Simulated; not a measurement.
Cu Kα1 powder pattern (kinematic, no thermal factors).
```tsv
2θ (°)	relative intensity
11.40	8
17.13	3
22.91	2
28.75	1
34.67	11
36.72	68
37.19	3
38.57	2
40.78	2
43.73	2
47.29	1
51.39	100
66.13	26
73.15	6
76.87	9
78.10	7
84.75	11
88.36	18
```

The pattern is computed from a structure relaxed with the program, DFT PBE, scalar-relativistic, plane waves, PAW. No spin polarisation. Its elements are Al, N, V.

Question: Give the structure.

Answer: Al5VN6.
Space group P-6m2 (No. 187). a = 2.824 Å, b = 2.824 Å, c = 15.513 Å, α = 90.00°, β = 90.00°, γ = 120.00°
```json
{"atom": "Al", "site": "2i", "symmetry": "3m.", "x": "0.6667", "y": "0.3333", "z": "0.8339"}
{"atom": "Al", "site": "1e", "symmetry": "-6m2", "x": "0.6667", "y": "0.3333", "z": "0.0000"}
{"atom": "Al", "site": "2i", "symmetry": "3m.", "x": "0.6667", "y": "0.3333", "z": "0.3325"}
{"atom": "V", "site": "1f", "symmetry": "-6m2", "x": "0.6667", "y": "0.3333", "z": "0.5000"}
{"atom": "N", "site": "2h", "symmetry": "3m.", "x": "0.3333", "y": "0.6667", "z": "0.9167"}
{"atom": "N", "site": "2h", "symmetry": "3m.", "x": "0.3333", "y": "0.6667", "z": "0.2501"}
{"atom": "N", "site": "2h", "symmetry": "3m.", "x": "0.3333", "y": "0.6667", "z": "0.4158"}
```

A pattern alone doesn't exclude other cells with like lines; this is the one computed.

Another cell of Al5VN6 relaxed alike, in P-3m1, lies 0.48 eV/atom lower, so this cell isn't the stable form at this level.

The cell was found from a structure generator's guess, not taken from experiment.

Wall-clock times with 12 atoms in the input, where recorded: PBE cell relaxation (2 runs), 94 to 97 s each; PBE single point, 1.9 min. They ran on one thread of Intel Xeon Platinum 8488C (Sapphire Rapids). Launch command: `dft run input.yaml --threads 1 --pin off --max-ram 2560MiB --backend cpu --events-out ev --progress --plain --runs-dir out`. The times give a sense of scale, and aren't a controlled comparison. The hosts were shared, and the program was a development build.
